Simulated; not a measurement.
The elements of this relaxed trial crystal are hidden behind letters.

```
lattice vectors (Å)
   4.9783    0.0000    0.0000
   0.0000    4.9783    0.0000
   0.0000    0.0000    4.9783
fractional positions
X 0.0000 0.5000 0.5000
X 0.5000 0.5000 0.0000
X 0.5000 0.0000 0.5000
X 0.0000 0.0000 0.0000
Z 0.5000 0.5000 0.5000
```

These are results of DFT PBE, scalar-relativistic, plane waves, PAW, not measurements. Cutoff 420 eV, Γ-centred 8×8×8 mesh (5-atom cell), Gaussian smearing of 0.10 eV, no spin polarisation.

* Space group: Pm-3m (No. 221)
* Conventional cell: a = 4.978 Å
* Volume per atom: 24.68 Å³
* Density: 4.97 g/cm³
* Formation energy: −0.51 eV/atom
* Gap on the 8×8×8 mesh of the 5-atom cell: 0 eV (a metal)

Energies are uncorrected and count from the elements' standard states at the same level.

Question: X is a d-block element of period 5 and Z is a p-block element of period 2. Which elements are they?

Answer: X = Y, Z = N, so the formula is Y4N. Density times volume gives a mean mass of 4.97 × 24.68/1.6605 = 73.9 u per atom, and this set has 73.9 u. Among the elements that the hints allow, noble gases aside, only these give it. Y on a site of symmetry 4/mmm has 2 N at 2.49 Å and 12 Y at 3.52 Å; Y on a site of symmetry m-3m is surrounded by 12 Y at 3.52 Å; around N lie 6 Y at 2.49 Å.

The cell is a metal run without spin; a magnetic state may lie lower. A structure relaxed within its symmetry needn't be a true minimum.

Wall-clock times with 5 atoms in the input, where recorded: PBE single point, 1.9 s; PBE cell relaxation (2 runs), 17 to 32 s each. They ran on one thread of Arm Neoverse V1. Launch command: `dft run input.yaml --threads 1 --pin off --max-ram 2048MiB --backend cpu --events-out ev --progress --plain --runs-dir out`. This isn't a like-for-like benchmark. The hosts were shared, and the program was a development build.
